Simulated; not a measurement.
TlCl: all-electron results

```
CELL_PARAMETERS angstrom
0.00000 3.26551 3.26551
3.26551 0.00000 3.26551
3.26551 3.26551 0.00000
ATOMIC_POSITIONS crystal
Tl 0.00000 0.00000 0.00000
Cl 0.50000 0.50000 0.50000
```

Atom numbers follow the list: Tl1, Cl2.

The cell was built from the rocksalt type and relaxed in the same program, and has space group Fm-3m; it needn't be a known or the stable phase.

Spin–orbit coupling is left out, though it moves levels of the heavy atoms by tenths of an eV or more.

All numbers are computed: DFT, PBE, all-electron LAPW, scalar-relativistic; DFT, PBE, PAW with the program's default frozen-core files, scalar-relativistic.

For LAPW: a Γ-centred 12×12×12 k mesh, Fermi–Dirac smearing of 0.05 eV, basis error target 1 meV/atom, no spin polarisation. PAW takes a cutoff of 420 eV at this cell. The runs share mesh, smearing and spin set-up. Values come from LAPW unless marked.

* Band gap: 2.56 eV, direct at L (0.5, 0.5, 0.5)
* Löwdin charges (with 0.02 e of the cell spilling out of the atomic basis, so their sizes and signs hang on that basis): Tl1 0.34, Cl2 -0.32 e
* Bader charges (from the PAW run): Tl1 +0.72, Cl2 -0.72 e
* Volume per atom: 34.82 Å³
* Pressure at this cell: 0.01 GPa

Of two timed runs behind this (inputs of 2 atoms), the shorter needed 15 s of wall time and the longer 23 s, on one thread of Arm Neoverse V1. Launch command: `dft run input.yaml --threads 1 --pin off --max-ram 2048MiB --backend cpu --events-out ev --progress --plain --runs-dir out`. The hosts were shared, so the times are rough. The program was a development build.
